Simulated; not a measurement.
Runs of the program on ZrB. Symmetry: Pmm2, No. 25, orthorhombic system. Conventional cell: a = 3.306 Å, b = 3.355 Å, c = 2.943 Å, α = 90.00°, β = 90.00°, γ = 90.00°. Zr (site symmetry mm2) has 8 B at 2.60 to 2.99 Å and 2 Zr at 2.94 Å as nearest neighbours. B (site symmetry mm2) has 8 Zr at 2.60 to 2.99 Å and 2 B at 2.94 Å as nearest neighbours. The cell was built by a generator and needn't be a form met in nature.

| task | level | spin | cell | k mesh | cutoff (eV) | points for each segment of the path | gap on the mesh (eV) | pressure (GPa) | relaxed volume (Å³/atom) |
| --- | --- | --- | --- | --- | --- | --- | --- | --- | --- |
| band structure | r2SCAN | SOC, no magnetisation | as given | 6 × 6 × 7 | 500 | 14 | none | -16.3 | - |
| relaxation of cell and atoms | RPBE+D4 | off | relaxed | 8 × 8 × 9 | 420 | - | none | 0.0 | 13.34 |
| relaxation of cell and atoms | revPBE+D4 | off | relaxed | 8 × 8 × 9 | 420 | - | none | 0.0 | (a) |
| relaxation of cell and atoms | revPBE+D3(BJ) | off | relaxed | 8 × 8 × 9 | 420 | - | none | 0.0 | 13.11 |

Alike in all rows: potentials or basis built-in PAW; smearing fermi-dirac 0.05 eV.

Task: Estimate the missing entries.

Result: (a) 13.33.

Caveats: the PAW data sets come from PBE, with cores solved anew for the run's functional, which leaves a small shift of forces and pressure; the volume moved by over 15 % (some runs); the plane-wave basis is chosen anew once the cell has moved, so the energies of steps on either side of that aren't comparable (some runs); pairwise dispersion overbinds metals, which lowers pressure and volume (some runs); so large a pressure means that the cell lies far from this level's equilibrium, or that cutoff or potentials fall short (some runs).

A k mesh can miss the band edges, and rows without SOC leave out spin-orbit coupling on Zr.

A gap of «none» marks a metal or a gap under the smearing width.

Runs at the PBE level aren't shown here.

Wall times with 2 atoms in the input: r2SCAN band structure with spin-orbit coupling, 46 s; revPBE+D3(BJ) cell relaxation, 50 s; revPBE+D4 cell relaxation, 51 s; RPBE+D4 cell relaxation, 60 s. They ran on 2 threads of Intel Xeon at 2.5 GHz (Skylake/Cascade Lake). Launch command: `dft run input.yaml --threads 2 --pin off --max-ram 5632MiB --backend cpu --events-out ev --progress --plain --runs-dir out`. Each time covers all that its run computed. The hosts were shared, and the program was a development build.
